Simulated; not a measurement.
Computed with DFT PBE, scalar-relativistic, plane waves, PAW. Cutoff 420 eV, Γ-centred meshes of about 0.25 Å⁻¹ or finer for metals and 0.3 Å⁻¹ for insulators (2π included), Gaussian smearing. Collinear spin where magnetic atoms keep a moment.

These are static total energies at zero pressure.

Compare these two cells of Ca2Fe2O, each relaxed at this level.

A. (no moments)

```cif
data_structure
_symmetry_space_group_name_H-M 'R-3m:H'
_symmetry_Int_Tables_number 166
_cell_length_a 3.5321
_cell_length_b 3.5321
_cell_length_c 24.0425
_cell_angle_alpha 90.000
_cell_angle_beta 90.000
_cell_angle_gamma 120.000
_cell_volume 259.76
loop_
_atom_site_label
_atom_site_type_symbol
_atom_site_symmetry_multiplicity
_atom_site_Wyckoff_symbol
_atom_site_fract_x
_atom_site_fract_y
_atom_site_fract_z
_atom_site_occupancy
Ca1 Ca 6 c 0.33333 0.66667 0.94202 1
Fe1 Fe 6 c 0.33333 0.66667 0.82470 1
O1 O 3 a 0.00000 0.00000 0.00000 1
```

B. (ferromagnetic moments up to 2.3 μB)

```cif
data_structure
_symmetry_space_group_name_H-M 'P4mm'
_symmetry_Int_Tables_number 99
_cell_length_a 3.3064
_cell_length_b 3.3064
_cell_length_c 8.4119
_cell_angle_alpha 90.000
_cell_angle_beta 90.000
_cell_angle_gamma 90.000
_cell_volume 91.96
loop_
_atom_site_label
_atom_site_type_symbol
_atom_site_symmetry_multiplicity
_atom_site_Wyckoff_symbol
_atom_site_fract_x
_atom_site_fract_y
_atom_site_fract_z
_atom_site_occupancy
Ca1 Ca 1 b 0.50000 0.50000 0.66483 1
Ca2 Ca 1 a 0.00000 0.00000 0.31588 1
Fe1 Fe 2 c 0.00000 0.50000 0.96764 1
O1 O 1 b 0.50000 0.50000 0.40401 1
```

Task: Which is lower in energy, and by how much?

Result: A is lower, by 53 meV/atom. A has space group R-3m (No. 166), 17.3 Å³/atom and no gap on its mesh; B has space group P4mm (No. 99), 18.4 Å³/atom and no gap. Counting Ca or Fe atoms around O (for each partner element, those within 1.25 times its shortest distance or 1.15 times the sum of covalent radii, where it is the nearest in units of that sum or under 1.3), A has O 6 and B has O 5. Their magnetic states differ too. The denser one is the lower, and pressure would at first widen the difference. In A, Ca has 3 O at 2.47 Å, 1 Fe at 2.82 Å, 3 Fe at 3.15 Å and 9 Ca at 3.45–3.53 Å; around Fe lie 3 Fe at 2.08 Å, 1 Ca at 2.82 Å and 3 Ca at 3.15 Å; O is surrounded by 6 Ca at 2.47 Å. In B, around Ca on its first site lie 1 O at 2.19 Å, 4 Fe at 3.04 Å, 4 Ca at 3.31 Å and 4 Ca at 3.75 Å; Fe is surrounded by 4 Fe at 2.34 Å, 2 Ca at 3.04 Å, 4 Fe at 3.31 Å and 2 Ca at 3.36 Å; O has 1 Ca at 2.19 Å and 4 Ca at 2.45 Å; 1 more site not described. Both come from trial cells of a structure search, whose lowest cell (P2_1/m, 16.7 Å³/atom) lies 190 meV/atom below the lower of the two.

A magnetic state wasn't ruled out in cells without spin, among them R-3m. No Hubbard U is applied to the 3d shell of Fe. Another magnetic order may lie lower. Cells relaxed within their symmetry can be saddle points. Some candidate types were left out of the draw beforehand, so a known form may be missing.

Time and hardware: 4 of the runs behind this (inputs of 5 to 10 atoms; 1 unconverged or failed) lasted 84 s to 2.8 min of wall time each, on 1 to 4 threads of Intel Xeon 6975P-C (Granite Rapids). Launch command of the longest: `dft run input.yaml --threads 1 --pin off --max-ram 2560MiB --backend cpu --events-out ev --progress --plain --runs-dir out`. The hosts were shared, so the times are rough. The program was a development build.
